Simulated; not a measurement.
# TlF: frozen-core PAW against all-electron methods

```
CELL_PARAMETERS angstrom
0.00000 3.07896 3.07896
3.07896 0.00000 3.07896
3.07896 3.07896 0.00000
ATOMIC_POSITIONS crystal
Tl 0.00000 0.00000 0.00000
F 0.25000 0.25000 0.25000
```

Atoms are numbered in the order listed.

Conventional cell: a = 6.158 Å, b = 6.158 Å, c = 6.158 Å, α = 90.00°, β = 90.00°, γ = 90.00°. Tl (atom 1) has 4 F at 2.67 Å as nearest neighbours. F (atom 2) is surrounded by 4 Tl at 2.67 Å.

The structure comes from a relaxation in the same program, started in the zincblende type, and has space group F-43m. Whether it is a known phase or the ground state wasn't checked.

No spin–orbit coupling, which matters for the heavy atoms here.

Levels of theory: DFT, PBE, PAW with the program's default frozen-core files, scalar-relativistic; DFT, PBE, all-electron PAW with datasets made for the crystal, scalar-relativistic; DFT, PBE, all-electron LAPW, scalar-relativistic.

For PAW: a Γ-centred 13×13×13 k mesh, Fermi–Dirac smearing of 0.05 eV, cutoff 420 eV, no spin polarisation. The crystal-made all-electron datasets (AE datasets) take a cutoff of 240 eV at this cell. LAPW targets a basis error of 0.5 meV/atom. The runs share mesh, smearing and spin set-up. Plane-wave (PAW) pressures include the program's estimate of the Pulay term.

Stress and pressure are positive in compression.

Levels count from the top of the valence band.

```csv
quantity,PAW,AE datasets,LAPW
pressure (GPa),0.02,0.02,0.02
band gap (eV),3.188,3.187,3.187
highest filled level at U (eV),-0.063,-0.063,-0.063
lowest empty level at U (eV),3.862,3.861,3.861
highest filled level at Γ (eV),-1.870,-1.870,-1.870
lowest empty level at Γ (eV),7.503,7.502,7.502
```

Run times: 3 timed runs behind this (inputs of 2 atoms) took 18 to 54 s of wall time each, on one thread (processor not recorded). The program was a development build.
